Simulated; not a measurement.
This trial cell of Zn₂Si₃N₃ was written down by chemical analogy (P-3m1, No. 164). Its size is a guess.

```xyz
16
Lattice="2.9000 0.0000 0.0000 -1.4500 2.5115 0.0000 0.0000 0.0000 26.2000" Properties=species:S:1:pos:R:3 pbc="T T T"
Zn    1.4500    0.8372   16.6999
Zn    0.0000    1.6743    9.5001
Zn    1.4500    0.8372   11.9000
Zn    0.0000    1.6743   14.3000
Si    0.0000    0.0000    1.2000
Si    0.0000    0.0000   25.0000
Si    1.4500    0.8372   21.0989
Si    1.4500    0.8372   18.6989
Si    0.0000    1.6743    5.1011
Si    0.0000    1.6743    7.5011
N     0.0000    1.6743    1.7004
N     1.4500    0.8372   24.4996
N     0.0000    0.0000   21.5993
N     0.0000    0.0000   18.2011
N     0.0000    0.0000    4.6007
N     0.0000    0.0000    7.9989
```

Method: DFT PBE, scalar-relativistic, plane waves, PAW. Cutoff 420 eV, Gaussian smearing, Γ-centred meshes. Cell and atoms relax first on a coarse mesh, the cell is then made exact in the group found at 0.06 to 0.08 Å, and last on a converged mesh; the steps can't lower the symmetry of their start. No spin polarisation.

A guess keeps its type if space group and coordination stay and the shape of the cell changes little (axis ratios within about 15 %, angles within 6°); the volume may change.

Task: Will the relaxed cell still be of the starting type?

Result: It doesn't keep its type. The symmetry stays P-3m1 (No. 164). The volume per atom grows by 29.4 %, from 11.9 to 15.4 Å³. The shortest distance goes from 1.75 Å (Si–N) to 1.76 Å (Si–N). The ratio c/a of the conventional cell changes by a factor of 1.32. Counting neighbours within 15 % of an atom's shortest distance, the start has N 3, Si 3/4, Zn 4/12 and the end N 3, Si 3, Zn 9/12. In detail, at the end Zn on its first site is surrounded by 9 Zn at 2.82–2.88 Å; Si on its first site has 3 N at 1.76 Å and 1 Si at 2.40 Å; N on its first site is surrounded by 3 Si at 1.76 Å; 5 more sites not described.

Space group P-3m1 (No. 164). a = 2.882 Å, b = 2.882 Å, c = 34.329 Å, α = 90.00°, β = 90.00°, γ = 120.00°
| atom | site | symmetry | x | y | z |
| --- | --- | --- | --- | --- | --- |
| Zn | 2d | 3m. | 0.6667 | 0.3333 | 0.5985 |
| Zn | 2d | 3m. | 0.6667 | 0.3333 | 0.4677 |
| Si | 2c | 3m. | 0.0000 | 0.0000 | 0.0350 |
| Si | 2d | 3m. | 0.6667 | 0.3333 | 0.8162 |
| Si | 2d | 3m. | 0.6667 | 0.3333 | 0.7454 |
| N | 2d | 3m. | 0.3333 | 0.6667 | 0.0515 |
| N | 2c | 3m. | 0.0000 | 0.0000 | 0.8326 |
| N | 2c | 3m. | 0.0000 | 0.0000 | 0.7288 |

The zero of energy is the elements' standard structures at the same level (N₂ as a molecule); no fitted shifts are applied.

Task: At what energy does it end?

Result: −0.45 eV/atom. Whether it is stable depends on the other phases of the system, which aren't compared here.

The last run used a 12×12×1 mesh (in the run's order of axes) for its 16-atom cell and Gaussian smearing of 0.10 eV. Weakly bound directions are ill-defined at this level, which has no dispersion term. Symmetry constrained the relaxation, so the result can be a saddle point.

In counts of neighbours, a slash parts the counts of unlike sites.

Wall-clock times with 16 atoms in the input, where recorded: PBE single point (2 runs), 70 to 73 s each; PBE cell relaxation (2 runs), 5.6 to 10 min each. They ran on one thread of AMD EPYC 7571. Launch command: `dft run input.yaml --threads 1 --pin off --max-ram 2560MiB --backend cpu --events-out ev --progress --plain --runs-dir out`. This isn't a like-for-like benchmark. The hosts were shared with other jobs. The program was a development build.
